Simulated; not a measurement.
These are results of DFT PBE, scalar-relativistic, plane waves, PAW, and for the lanthanide a 4f-in-core norm-conserving potential, not measurements. All cells share a 630 eV cutoff and Γ-centred k meshes spaced at most about 0.3 Å⁻¹ (about 0.25 or finer for metals, 2π included). No spin polarisation.

All energies are static (0 K, no zero-point motion).

Compare these two cells of Dy₂B, each relaxed at this level.

1.

```
CELL_PARAMETERS angstrom
4.31316 0.00000 0.00000
0.00000 4.31316 0.00000
0.00000 0.00000 6.76753
ATOMIC_POSITIONS crystal
Dy 0.00000 0.50000 0.38792
Dy 0.50000 0.00000 0.61208
Dy 0.00000 0.00000 0.00000
Dy 0.50000 0.50000 0.00000
B 0.00000 0.50000 0.75503
B 0.50000 0.00000 0.24497
```

2.

```
CELL_PARAMETERS angstrom
3.71787 0.00000 0.00000
-1.85893 3.21977 0.00000
0.00000 0.00000 6.39597
ATOMIC_POSITIONS crystal
Dy 0.66667 0.33333 0.78025
Dy 0.33333 0.66667 0.21975
B 0.00000 0.00000 0.00000
```

Question: Which form is favoured at zero pressure, and by what margin per atom?

Answer: Cell 2 is lower, by 52 meV/atom. Cell 1 has space group P4/nmm (No. 129), 21.0 Å³/atom and no gap on its mesh; cell 2 has the anti-cadmium iodide type, space group P-3m1 (No. 164), 25.5 Å³/atom and no gap. Counting B atoms around Dy (those within 1.25 times the shortest such distance or 1.15 times the sum of covalent radii, 1.27 where that leaves under three; a plus sign parts nearer from farther groups; a slash parts the counts of unlike sites), cell 1 has Dy 4/1+4 and cell 2 has Dy 3. The lower one is the more open, so pressure narrows the difference. Even the lower one lies +0.08 eV/atom against the reference forms of the elements (uncorrected), so neither is stable at this level. Both come from invented guesses.

Cells relaxed within their symmetry can be saddle points.

The lanthanide is trivalent by construction, without f bands, f moments or other valences.
